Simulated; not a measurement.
**Trial structures of Tl2Zn: starts and ends**

All numbers below come from DFT PBE, scalar-relativistic, plane waves, PAW. All cells share a 420 eV cutoff and Γ-centred k meshes spaced about 0.3 Å⁻¹ or finer (0.25 for metals, 2π included). No spin polarisation in the final relaxations.

Each guess was relaxed in cell and atoms at zero pressure, within the symmetry of its start. All energies are static (0 K, no zero-point motion). Coordination counts all near atoms (those within 1.25 times the shortest distance at each site; a plus sign parts nearer from farther groups; a slash parts the counts of unlike sites).

```csv
guess,made from,start group,V start (Å³/atom),end group,V end (Å³/atom),coordination at the end,gap on mesh (eV),E over the lowest end (meV/atom)
1,Ce2Mg type,P-6m2,26.0,P-6m2,27.1,"Tl 12/3+9/6+6, Zn 6+6",0,0
2,Gd2Tl type,P6_3/mmc,25.7,?,?,?,?,?
3,random cell,P3m1,30.1,P-6m2,27.5,"Tl 10, Zn 6+6",0,27
4,random cell,P4mm,31.2,P4/nmm,27.7,"Tl 1+4/8+4, Zn 9",0,34
5,random cell,Pmmn,30.4,P4/mmm,28.7,"Tl 4+6, Zn 8+2",0,48
```

Guess 2 as it starts:

```cif
data_structure
_symmetry_space_group_name_H-M 'P6_3/mmc'
_symmetry_Int_Tables_number 194
_cell_length_a 5.2267
_cell_length_b 5.2267
_cell_length_c 6.5201
_cell_angle_alpha 90.000
_cell_angle_beta 90.000
_cell_angle_gamma 120.000
_cell_volume 154.26
loop_
_atom_site_label
_atom_site_type_symbol
_atom_site_symmetry_multiplicity
_atom_site_Wyckoff_symbol
_atom_site_fract_x
_atom_site_fract_y
_atom_site_fract_z
_atom_site_occupancy
Zn1 Zn 2 c 0.33333 0.66667 0.25000 1
Tl1 Tl 2 d 0.33333 0.66667 0.75000 1
Tl2 Tl 2 a 0.00000 0.00000 0.00000 1
```

**Question.** Predict the end of this guess and its energy over the lowest end.

**Answer.** It ends in the Ni2In type, space group P6_3/mmc (No. 194), with a = 5.289 Å, c = 6.729 Å, 27.2 Å³/atom and no gap. It lies 29 meV/atom over the lowest end, within the noise of guess 3 and within the noise of guess 4. Counting all near atoms, this end has Tl 3+8/14, Zn 3+8 and the lowest (guess 1) has Tl 12/3+9/6+6, Zn 6+6.

```
CELL_PARAMETERS angstrom
5.28882 0.00000 0.00000
-2.64441 4.58025 0.00000
0.00000 0.00000 6.72934
ATOMIC_POSITIONS crystal
Zn 0.33333 0.66667 0.25000
Zn 0.66667 0.33333 0.75000
Tl 0.33333 0.66667 0.75000
Tl 0.66667 0.33333 0.25000
Tl 0.00000 0.00000 0.00000
Tl 0.00000 0.00000 0.50000
```

Formation energies are uncorrected and refer to the elements' standard structures at the same level.

**Question.** Is the lowest end bound against the elements?

**Answer.** No: its formation energy is +0.13 eV/atom. The separate elements lie lower, so it is unstable against them.

For metals, differences of a few meV/atom aren't resolved. Spin–orbit coupling, which can matter for Tl, is left out. Cells relaxed within their symmetry can be saddle points; a later kick test found a lower structure for Tl2Zn P-6m2. A lower structure may well exist outside this small set. Some structure types and database cells were kept out of the candidates from the start, so a known form may be missing.

Timing: 10 of the runs behind this (inputs of 3 to 6 atoms; 1 unconverged or failed) lasted 7.2 to 67 s of wall time each (median 38 s), on one thread of Intel Xeon 6975P-C (Granite Rapids). Launch command: `dft run input.yaml --threads 1 --pin off --max-ram 2560MiB --backend cpu --events-out ev --progress --plain --runs-dir out`. The hosts were shared, and the program was a development build.
